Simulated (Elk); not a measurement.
# Band table of a virtual crystal with nuclear charges 26.24

```
cell (Å)
  0.0000 1.7037 1.7037
  1.7037 0.0000 1.7037
  1.7037 1.7037 0.0000
atom  nuclear charge  fractional position
  1  26.24  0.0000 0.0000 0.0000
```

The cell is a prototype at a set volume, not relaxed; it needn't be the stable phase.

Computed with Elk 11.2.3 (with local patches); functional LDA, scalar-relativistic. Settings: a Γ-centred 19×19×19 k mesh, Fermi–Dirac smearing of 0.054 eV, R·Kmax = 7.5, lmax = 8, sphere radii Z=26.24 2.10 bohr, no spin polarisation. Methods: all-electron APW+lo with Dirac cores.

This run: fcc structure.

Fractional nuclear charges stand for the mean of neighbouring elements (virtual-crystal approximation).

Spin polarisation is left out, though a magnetic state may lie lower. Elk's basis wasn't converged run by run.

Path points, in fractions of the reciprocal vectors: Γ (0.000, 0.000, 0.000), X (0.500, 0.000, 0.500), U (0.625, 0.250, 0.625), K (0.375, 0.375, 0.750), L (0.500, 0.500, 0.500), W (0.500, 0.250, 0.750). The distance column jumps between branches of the path. Levels in eV from the Fermi level; bands 4 to 9, counted from the lowest band of the run. The gap is zero.

```
# k(1/Å) point b4 b5 b6 b7 b8 b9
0.000 Γ -9.21 -1.86 -1.86 -1.86 -0.22 -0.22
0.263 - -8.91 -2.01 -1.75 -1.75 -0.36 -0.17
0.527 - -8.06 -2.42 -1.43 -1.43 -0.73 -0.03
0.790 - -6.82 -2.97 -1.12 -0.91 -0.91 0.18
1.054 - -5.62 -3.56 -1.05 -0.27 -0.27 0.42
1.317 - -5.13 -4.05 0.14 0.40 0.40 0.64
1.581 - -5.16 -4.37 0.81 0.95 0.95 2.06
1.844 X -5.24 -4.48 0.86 1.16 1.16 3.15
2.061 - -5.11 -4.40 0.46 0.74 1.12 4.02
2.279 - -4.76 -4.15 -0.57 0.40 0.97 5.61
2.496 U -4.28 -3.79 -1.47 -0.02 0.75 7.43
3.625 K -4.28 -3.79 -1.47 -0.02 0.75 7.43
3.870 - -3.71 -3.45 -2.23 -0.48 0.41 6.27
4.114 - -3.72 -2.94 -2.69 -0.80 0.01 3.95
4.359 - -4.50 -2.87 -2.34 -0.96 -0.44 2.24
4.603 - -5.76 -2.80 -1.85 -0.92 -0.88 1.05
4.848 - -7.09 -2.55 -1.57 -1.28 -0.73 0.26
5.092 - -8.22 -2.22 -1.59 -1.59 -0.50 -0.13
5.337 - -8.95 -1.97 -1.79 -1.77 -0.30 -0.22
5.581 Γ -9.21 -1.86 -1.86 -1.86 -0.22 -0.22
5.847 - -8.91 -1.97 -1.78 -1.78 -0.26 -0.26
6.113 - -8.05 -2.22 -1.60 -1.60 -0.30 -0.30
6.380 - -6.82 -2.39 -1.57 -1.57 -0.09 -0.09
6.646 - -5.71 -1.99 -1.71 -1.71 0.34 0.34
6.912 - -5.24 -1.87 -1.87 -0.78 0.73 0.73
7.178 L -5.16 -1.93 -1.93 0.05 0.88 0.88
7.395 - -5.01 -2.08 -1.82 -0.70 0.86 1.84
7.613 - -4.60 -2.51 -1.50 -1.49 0.81 3.29
7.830 - -4.04 -3.09 -2.06 -1.03 0.76 4.89
8.047 - -3.59 -3.46 -2.47 -0.57 0.80 6.62
8.265 - -3.92 -3.01 -2.74 -0.38 1.02 8.38
8.482 W -4.04 -2.84 -2.84 -0.39 1.15 9.56
8.712 - -4.27 -3.56 -1.92 -0.15 1.15 7.60
8.943 - -4.72 -4.08 -0.83 0.33 1.16 5.75
9.173 - -5.09 -4.38 0.36 0.72 1.16 4.10
9.404 X -5.24 -4.48 0.86 1.16 1.16 3.15
```

Run time: the Elk run behind this took 29 s of wall time on one thread of Arm Neoverse N1. Command: `OMP_NUM_THREADS=1 elk`. The host was shared, so the time is rough.
